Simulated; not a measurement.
# ThH2 (I4/mmm): a single-point run

The task is a single-point run on ThH2 (I4/mmm). The structure is shown as the input types it.

Program: an electronic-structure code. Level of theory: DFT PBE, scalar-relativistic, plane waves, PAW. These are calculated values, not measurements.

**1. The structure to begin with**

The structure is tetragonal, space group I4/mmm (No. 139). The conventional cell has a = 4.100 Å, b = 4.100 Å, c = 5.030 Å, α = 90.00°, β = 90.00°, γ = 90.00°. Around Th (site symmetry 4/mmm) lie 8 H at 2.40 Å. Around H (site symmetry -4m2) lie 4 Th at 2.40 Å.

Coordinates:

```
Th H
1.0
    -2.05000    2.05000    2.51500
     2.05000   -2.05000    2.51500
     2.05000    2.05000   -2.51500
Th H
1 2
Direct
  0.00000 0.00000 0.00000
  0.75000 0.25000 0.50000
  0.25000 0.75000 0.50000
```

**2. Running it**

Input file input.yaml:

```yaml
crystal:
  lattice:
    - [-2.0500008082, 2.0500008082, 2.5150009914]
    - [2.0500008082, -2.0500008082, 2.5150009914]
    - [2.0500008082, 2.0500008082, -2.5150009914]
  atoms:
    - { symbol: Th, position: [0.0, 0.0, 0.0] }
    - { symbol: H, position: [0.75, 0.25, 0.5] }
    - { symbol: H, position: [0.25, 0.75, 0.5] }
basis:
  ecutwfc: 420
  ecutrho_ratio: 4
kpoints:
  mp_grid: { grid: [8, 8, 8] }
hamiltonian:
  xc: pbe
scf:
  occupations: { method: gaussian, width: 0.05 }
  max_iter: 5
output:
  forces: true
  stress: true
```

Run with:

```console
$ dft run input.yaml --threads 4 --pin off --max-ram 6144MiB --backend cpu --events-out ev --progress --plain --runs-dir out
```

What it wrote, shortened:

```text
Warning: RAYON_NUM_THREADS=4 ignored (pool sized by the plan → 4); use --threads N
[...]
Pseudopotentials: kind: paw
Pseudopotential: Th, paw, valence charge 12, recommended cutoff 420 eV (normal), Th.paw
Pseudopotential: H, paw, valence charge 1, recommended cutoff 420 eV (normal), H.paw
Functional definition: PBE
[...]
Crystal: 3 atoms, lattice volume = 42.277 Å³
Basis set: ecut = 420 eV, 845 PW (Γ), exchange–correlation on 54×54×54 points (8 copies of the dense FFT grid, shifted against one another)
Bands: 11, of which v1, the nominal top of the filled ones, is band 7 counted from 1 (6 counted from 0)
Symmetry: 16 space group operations
Space group: I4/mmm (ITA 139), of the structure as read, at distance tolerance 3.5e-5 Å
k-points: 59 of 512
[...]
SCF iter   1: F=—  HF=-13266.840911 eV  |F-HF|=—  |Δ(HF+E_count)|=         —  Δρ=3.20e-3  dr2=1.87e-3  ethr=1.77e-3  ⟨swp⟩=4.0  Hψ=3155  notcnv=0
[...]
SCF iter   5: F=-13266.842235 eV  HF=-13266.842235 eV  |F-HF|=2.66e-8  |Δ(HF+E_count)|=   1.12e-7  Δρ=1.45e-5  dr2=5.50e-8  ethr=7.14e-10  ⟨swp⟩=5.0  Hψ=2538  notcnv=0
[...]
SCF converged after 5 iterations
Free energy (F): -13266.842235 eV
[...]
E sigma→0 (E₀):  -13266.841281 eV
Entropy (-TS):   -0.001907 eV (-0.636 meV/atom)
Fermi energy:    12.485070 eV
[...]
--- Forces (eV/Å), atoms counted from 1 ---
  atom   1  Th     0.00000000     0.00000000     0.00000000
  atom   2  H      0.00000000     0.00000000     0.00000000
  atom   3  H      0.00000000     0.00000000     0.00000000
[...]
--- Stress (GPa, compression-positive) ---
       -3.377124       0.000000      -0.000000
        0.000000      -3.377124      -0.000000
       -0.000000       0.000000      -3.217011
  P = ⅓ Tr σ = -3.3238 GPa (-33.238 kbar)
```

Wall time 0.64 s (4 threads of Arm Neoverse V1, shared host); peak memory 0.33 GiB.

**3. A second look at the input**

The program finished normally. That alone doesn't make the input a sound one.

Look at the input: scf.max_iter is 5. What could go wrong: too low a cap on iterations. It still converged here, which does not make the setting sound.

Run again and compare: delete scf.max_iter (the default then holds).

**4. A check with that setting changed**

Other changes include output requests.

Edit input.yaml of step 2 so:

```diff
@@ -18,3 +18,2 @@
   occupations: { method: gaussian, width: 0.05 }
-  max_iter: 5
 output:
@@ -22 +21,2 @@
   stress: true
+  eigenvalues: true
```

Run with:

```console
$ dft run input.yaml --threads 4 --pin off --max-ram 6144MiB --backend cpu --events-out ev --progress --plain --runs-dir out
```

From the output:

```text
[...]
Basis set: ecut = 420 eV, 845 PW (Γ), exchange–correlation on 54×54×54 points (8 copies of the dense FFT grid, shifted against one another)
[...]
k-points: 59 of 512
[...]
SCF iter   1: F=—  HF=-13266.840911 eV  |F-HF|=—  |Δ(HF+E_count)|=         —  Δρ=3.20e-3  dr2=1.87e-3  ethr=1.77e-3  ⟨swp⟩=4.0  Hψ=3155  notcnv=0
preconditioner: auto → Kerker (q_TF=auto, 2.269 Å⁻¹)  [metal: Δε(μ)=0.037 eV  Ē_g=12.030 eV  σ=0.050 eV  W_gap=0.40  n_scr=12 (ndim 8)  ℏωp=19.8 eV  f_vac=0.000  D(μ)=1.52/eV (n_scr^D=14)]
SCF iter   2: F=—  HF=-13266.841959 eV  |F-HF|=—  |Δ(HF+E_count)|=   1.05e-3  Δρ=1.84e-3  dr2=6.95e-4  ethr=1.33e-5  ⟨swp⟩=2.8  Hψ=1554  notcnv=0
[...]
SCF iter   5: F=-13266.842235 eV  HF=-13266.842235 eV  |F-HF|=2.65e-8  |Δ(HF+E_count)|=   1.02e-7  Δρ=1.44e-5  dr2=5.50e-8  ethr=7.30e-9  ⟨swp⟩=2.4  Hψ=1070  notcnv=0
SCF iter   6: F=-13266.842235 eV  HF=-13266.842235 eV  |F-HF|=1.09e-10  |Δ(HF+E_count)|=   3.14e-8  Δρ=2.54e-6  dr2=2.67e-9  ethr=3.93e-10  ⟨swp⟩=2.8  Hψ=2382  notcnv=0
[...]
SCF converged after 6 iterations
Free energy (F): -13266.842235 eV
[...]
E sigma→0 (E₀):  -13266.841282 eV
[...]
Fermi energy:    12.485052 eV
[...]
  P = ⅓ Tr σ = -3.3238 GPa (-33.238 kbar)
[...]
```

It took 0.65 s on 4 threads of Arm Neoverse V1, shared host; peak memory 0.33 GiB.

| run | ending | energy change | pressure (GPa) | gap (eV) | force (eV/Å) | cycles | time |
| --- | --- | --- | --- | --- | --- | --- | --- |
| first try | converged | 0.0 meV/atom | -3.3 | 0.00 | 0.00 | 5 | 0.64 s |
| second try | converged | 0 | -3.3 | 0.00 | 0.00 | 6 | 0.65 s |

**5. What came out**

| quantity | value |
| --- | --- |
| first try | converged, 5 SCF cycles |
| setting under test | max_iter 5 |
| second try | converged, 6 SCF cycles |
| energy (zero set by the potentials) | -13266.8422 eV |
| pressure | -3.32 GPa |
| gap on the mesh | none (metal on this mesh) |
| largest force | 0.000 eV/Å |

Both runs end at the same energy: the doubtful setting did not spoil the result here.
